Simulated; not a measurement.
**EuSe (rocksalt): zero-pressure volume and bulk modulus with RPBE + D4**

The task here is to estimate one member of a computed series from the others.

Computed with an electronic-structure code (DFT RPBE + D4 with U = 6 eV on Eu 4f, scalar-relativistic, plane waves, PAW, unless a step's input says otherwise).

1 further run of the same task is left out (set aside as unsound or not needed).

## The structure to begin with

Symmetry: Fm-3m, No. 225, cubic system. The conventional cell has a = 6.178 Å, b = 6.178 Å, c = 6.178 Å, α = 90.00°, β = 90.00°, γ = 90.00°. Eu (site symmetry m-3m) has 6 Se at 3.09 Å as nearest neighbours. Around Se (site symmetry m-3m) lie 6 Eu at 3.09 Å.

Structure file:

```
Eu Se
1.0
     0.00000    3.08900    3.08900
     3.08900    0.00000    3.08900
     3.08900    3.08900    0.00000
Eu Se
1 1
Direct
  0.50000 0.50000 0.50000
  0.00000 0.00000 0.00000
```

At PBE+U (U_eff = 6 eV on Eu 4f), an earlier run found 1.06 GPa for this cell of 29.475 Å³/atom (6×6×6 mesh), gap on the mesh 0.75 eV, moments in the atoms' spheres Eu 6.89; Se -0.06 μB.

The first run:

The input, input.yaml:

```yaml
crystal:
  lattice:
    - [0.0, 3.0890002107, 3.0890002107]
    - [3.0890002107, 0.0, 3.0890002107]
    - [3.0890002107, 3.0890002107, 0.0]
  atoms:
    - { symbol: Eu, position: [0.5, 0.5, 0.5], spin: 7.58 }
    - { symbol: Se, position: [0.0, 0.0, 0.0] }
basis:
  ecutwfc: 420
  ecutrho_ratio: 4
kpoints:
  mp_grid: { grid: [6, 6, 6] }
hamiltonian:
  xc: rpbe
  dispersion: d4
  hubbard: { sites: [{ species: Eu, l: f, u_eff: 6.0 }] }
scf:
  occupations: { method: gaussian, width: 0.05 }
  lower_state_search: "off"
output:
  forces: true
  stress: true
  eigenvalues: true
  populations: true
  hubbard: { sites: [{ species: Eu, l: f }] }
magnetization:
  spin_polarized: true
checkpoint:
  read: start.run
  write: ck
  compress: false
  write_wavefunctions: false
  write_every: 100000
```

start.run holds the state of a PBE+U run on this cell.

Started as:

```sh
dft run input.yaml --threads 4 --pin off --max-ram 6144MiB --backend cpu --events-out ev --progress --plain --runs-dir out
```

Among the steps run: At the given cell; Stepping to 29.593 Å³/atom; Volume × 0.98 of the new zero; Volume × 1.02 of the new zero; Volume × 0.96 of the new zero; Volume × 1.04 of the new zero.

One table of the session follows, with a row left open; its other results are not shown here.

It belongs to the step «Energy and pressure against volume». 

| volume (Å³/atom) | energy (meV/atom) | pressure (GPa) |
| --- | --- | --- |
| 28.409 | 6.34 | 1.82 |
| 29.001 | 1.43 | 0.84 |
| 29.593 | 0.00 | -0.04 |
| 30.185 | ? | ? |
| 30.777 | 6.04 | -1.56 |

**Question.** Estimate the row for volume (Å³/atom) = 30.185.

Worked estimate for «energy (meV/atom)». A straight line through the neighbours (29.593, 0.00) and (30.777, 6.04) gives 0.00 + (6.04 − 0.00) × (30.185 − 29.593) / (30.777 − 29.593) = 3.02; a parabola fitted to 3 rows on both sides gives 1.54.

The run gave: energy (meV/atom): 1.61; pressure (GPa): -0.84. In «energy (meV/atom)» the line misses by +1.41 and the parabola by -0.07.

Caveats from the session: Warnings in the runs' records: stability check not made.

Timing: 7 of the runs behind this (inputs of 2 atoms) took 0.61 to 0.92 s of wall time each (median 0.85 s), on 4 threads of AMD EPYC 9R45 (Zen 5). Among them: PBE+U single point, 0.61 s. The hosts were shared, and the program was a development build.
